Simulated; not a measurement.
# AgBiSe, a cell with some sites substituted

```
CELL_PARAMETERS angstrom
7.76236 -0.05882 0.00515
-0.03032 4.06699 -0.03261
0.00663 -0.08156 9.98362
ATOMIC_POSITIONS crystal
Se 0.79472 0.28349 0.94667
Se 0.69373 0.74351 0.46432
Se 0.32620 0.24075 0.54412
Se 0.16760 0.79522 0.04323
Bi 0.09586 0.22712 0.86718
Bi 0.39607 0.78444 0.34370
Bi 0.60778 0.26356 0.64775
Bi 0.83689 0.75382 0.15532
Ag 0.53059 0.21676 0.19603
Ag 0.96221 0.78016 0.68941
Ag 0.03973 0.31475 0.28861
Ag 0.47096 0.72191 0.77750
```

The numbers come from plane-wave PAW DFT: PBE, no spin polarisation, 420 eV, 3×5×2 Γ-centred k points, fermi-dirac occupations (width 0.1 eV). Nothing was relaxed.

Q: What does the stress say?

A: The pressure is 11.1 GPa (compression positive), so with the atoms held at these fractions the cell would first expand; the forces are large, so a full relaxation may end otherwise. The principal stresses 9.8, 11.2, 12.3 GPa differ, so its shape would change too.

Q: Which element gives electrons and which takes them?

A: Bader charges in e: Ag -0.13 to -0.05, Bi +0.67 to +0.78, Se -0.64. In the mean Bi gives up most and Se takes most.

Q: Is there a gap?

A: It is a metal, with about 3.3 states/eV a cell as the mean within 0.25 eV of the Fermi level, mostly Bi p (34 %), Se p (30 %) and Ag s (23 %).

Q: Which atom feels the largest force, and which way?

A: The largest is on Bi7: 4.38 eV/Å, components (4.08, -1.33, 0.88). It makes 157° with the line to a nearest neighbour, Se3 at 2.42 Å, pointing away from it.

Q: Is it stable against the elements?

A: 0.37 eV an atom against the elements' usual phases (free molecules for gases, crystals otherwise, with no correction for O₂ or N₂), so at this geometry it isn't bound against them. Relaxing would lower it.

Q: What do density and ELF say about some of the short contacts?

A: Se–Bi at 2.42 Å: least valence density 0.67 e/Å³ and ELF 0.48 there. Bi–Ag at 2.50 Å: least valence density 0.54 e/Å³ and ELF 0.29 there. Se–Ag at 3.07 Å: least valence density 0.17 e/Å³ and ELF 0.14 there. Both are smooth PAW fields, read partly inside the augmentation spheres.

Origin: a cell with some sites substituted, so it need not be a known compound. Caveats: many states at the Fermi level without spin polarisation, so a magnetic state may lie lower; the k mesh is coarse if the cell is a metal; atoms or cell far from equilibrium.

Cost: the run behind this (12 atoms in its input) took 97 s of wall time on 2 threads (processor not recorded). The program was a development build.
